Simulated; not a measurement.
Trial structure of AlHCl₂, not yet relaxed:

Space group P4/mmm (No. 123). a = 3.479 Å, b = 3.479 Å, c = 6.653 Å, α = 90.00°, β = 90.00°, γ = 90.00°
```csv
atom,site,symmetry,x,y,z
Al,1a,4/mmm,0.0000,0.0000,0.0000
H,1b,4/mmm,0.0000,0.0000,0.5000
Cl,2h,4mm,0.5000,0.5000,0.2261
```

Level of theory: DFT PBE, scalar-relativistic, plane waves, PAW. Cutoff 420 eV; k points 6×6×4 on the computed 4-atom cell (Γ-centred); Gaussian smearing, width 0.10 eV; no spin polarisation.

Energies over the elements count from the elements' standard structures at the same level (Cl₂, H₂ as molecules), with no fitted energy shifts.

Problem. What does a single point on this coarse mesh give?

Solution. The pressure is -4.9 GPa (the mean over three directions, positive in compression), the largest force is 0.06 eV/Å, and the energy is +0.31 eV/atom against the elements. The shortest distance is 2.88 Å.

Problem. How much does it gain on relaxing, and where does it end?

Solution. Relaxing gains under 0.1 eV/atom (the start's value is from the coarse mesh, so the gain is rough) in 11 ionic steps and ends at +0.22 eV/atom on the finer mesh. The symmetry stays P4/mmm (No. 123). The volume per atom shrinks by 21.5 %, from 20.1 to 15.8 Å³. The shortest distance goes from 2.88 Å (Al–Cl) to 2.70 Å (Al–Cl). Conventional cell: a = 3.184 Å, c = 6.235 Å. Al has 8 Cl at 2.70 Å, 2 H at 3.12 Å and 4 Al at 3.18 Å; H is surrounded by 8 Cl at 2.78 Å, 2 Al at 3.12 Å and 4 H at 3.18 Å (long contacts); Cl is surrounded by 4 Al at 2.70 Å, 4 H at 2.78 Å, 1 Cl at 2.99 Å and 5 Cl at 3.18–3.25 Å.

The last run used a 14×14×8 mesh (in the run's order of axes) for its 4-atom cell and Gaussian smearing of 0.10 eV. With hydrogen, zero-point motion can shift formation energies by some tens of meV/atom. The relaxation can't lower the symmetry of the start. A structure relaxed within its symmetry needn't be a true minimum. Another cell of AlHCl2 relaxed alike, in P-3m1, lies 0.75 eV/atom lower, so this cell isn't the stable form at this level.

Wall times with 4 atoms in the input, where recorded: PBE single point, 3 s; PBE cell relaxation (3 runs), 10 to 42 s each. They ran on one thread of Intel Xeon at 2.7 GHz. Launch command: `dft run input.yaml --threads 1 --pin off --max-ram 2560MiB --backend cpu --events-out ev --progress --plain --runs-dir out`. Each time covers all that its run computed. The hosts were shared, and the program was a development build.
